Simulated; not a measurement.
**Zr2Au from its elements: all-electron against pseudopotential results**

```
CELL_PARAMETERS angstrom
-1.65368 1.65368 5.84648
1.65368 -1.65368 5.84648
1.65368 1.65368 -5.84648
ATOMIC_POSITIONS crystal
Zr 0.33961 0.33961 0.00000
Zr 0.66039 0.66039 0.00000
Au 0.00000 0.00000 0.00000
```

The cell comes from a relaxation on PAW files under the same functional, begun from a database entry that needn't be the ground state.

Computed with an electronic-structure code; functional PBE, scalar-relativistic. Settings: a Γ-centred 15×15×15 k mesh, Fermi–Dirac smearing of 0.05 eV, no spin polarisation. Methods: LAPW: all electrons, basis error target 0.5 meV/atom; PAW: frozen-core files, cutoff 420 eV; norm-conserving: pseudopotentials, cutoff 1034 eV.

The elements are taken as Au fcc, Zr hcp, each relaxed on PAW files under the same functional and computed by the same method as the compound; zero-point and thermal terms are left out.

Spin–orbit coupling is left out, which matters for the heavy atoms. The norm-conserving files are those that the library serves for this functional.

Q: Give the formation energy by each method, with the residual pressure at this cell and the LAPW gap.

A: 

| method | ΔE(formation) (eV/atom) | P at this cell (GPa) | gap (eV) |
| --- | --- | --- | --- |
| LAPW | -0.433 | 0.01 | 0.00 |
| PAW | -0.432 | 0.01 | – |
| norm-conserving | -0.432 | 0.06 | – |

Q: Give the LAPW value for one formula unit in kJ/mol.

A: -0.433 eV/atom × 3 atoms × 96.485 kJ/(mol·eV) = -125.3 kJ/mol, at zero temperature and without zero-point motion.

Q: How does the cell move when LAPW relaxes it further?

A: It takes no step: the LAPW pressure of 0.01 GPa and the forces already lie within the run's tolerances.

Time and hardware: 4 timed runs behind this (inputs of 3 atoms) took 28 s to 5.2 min of wall time each, on one thread of Arm Neoverse V2. Launch command: `dft run input.yaml --threads 1 --pin off --max-ram 3072MiB --backend cpu --events-out ev --progress --plain --runs-dir out`. The hosts were shared, so the times are rough. The program was a development build.
